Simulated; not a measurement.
Method: DFT PBE, scalar-relativistic, plane waves, PAW. Settings: cutoff 420 eV, Γ-centred meshes spaced at most about 0.3 Å⁻¹ (2π included), Gaussian smearing. No spin polarisation.

Temperature and zero-point effects are left out.

Two forms of LaTlCl4 were relaxed alike.

A.

```xyz
6
Lattice="2.5362 1.4643 8.5755 -2.5362 1.4643 8.5755 0.0000 -2.9286 8.5755" Properties=species:S:1:pos:R:3 pbc="T T T"
La    0.0000    0.0000    0.0000
Tl    0.0000    0.0000   12.8632
Cl    0.0000    0.0000   22.9507
Cl    0.0000    0.0000    2.7758
Cl    0.0000    0.0000   16.4580
Cl    0.0000    0.0000    9.2685
```

B.

```xyz
6
Lattice="6.5879 0.0000 0.0000 0.0000 4.4378 0.0000 -0.0195 0.0000 8.2933" Properties=species:S:1:pos:R:3 pbc="T T T"
La   -0.0097    2.2189    4.1467
Tl    0.0000    0.0000    0.0000
Cl    1.4494    0.0000    3.0787
Cl    1.4039    2.2189    6.4947
Cl    5.1645    2.2189    1.7986
Cl    5.1190    0.0000    5.2146
```

Question: Which is lower in energy, and by how much?

Answer: A is lower, by 31 meV/atom. A has space group R-3m (No. 166), 31.8 Å³/atom and a gap of 3.45 eV on its mesh; B has La and Tl ordered on cadmium iodide sites, space group P2/m (No. 10), 40.4 Å³/atom and a gap of 3.65 eV. Counting Cl atoms around La and Tl (those within 1.25 times the shortest such distance or 1.15 times the sum of covalent radii; a plus sign parts nearer from farther groups; the shortest distance is added where it is long for a bond), A has La 8, Tl 6+2 from 3.3 Å and B has La 6, Tl 6 from 3.2 Å. In A, La has 2 Cl at 2.78 Å and 6 Cl at 3.01 Å; Tl is surrounded by 6 Cl at 3.30 Å and 2 Cl at 3.59 Å; Cl on its first site is surrounded by 1 La at 2.78 Å, 3 Tl at 3.30 Å and 3 Cl at 3.59 Å; 1 more site not described. In B, around La lie 6 Cl at 2.74–2.86 Å; Tl is surrounded by 4 Cl at 3.19 Å and 2 Cl at 3.40 Å; Cl on its first site has 2 La at 2.86 Å and 1 Tl at 3.40 Å; 1 more site not described. Both come from invented guesses.

No dispersion correction is applied, so the spacing and binding between layers, chains or molecules are poorly described (P2/m), and this can change margins and order among such cells. These runs have no spin–orbit coupling, which can matter for Tl. Kohn–Sham gaps at this level usually fall short of measured ones. The missing spin–orbit coupling can work the other way here. Cells relaxed within their symmetry can be saddle points.
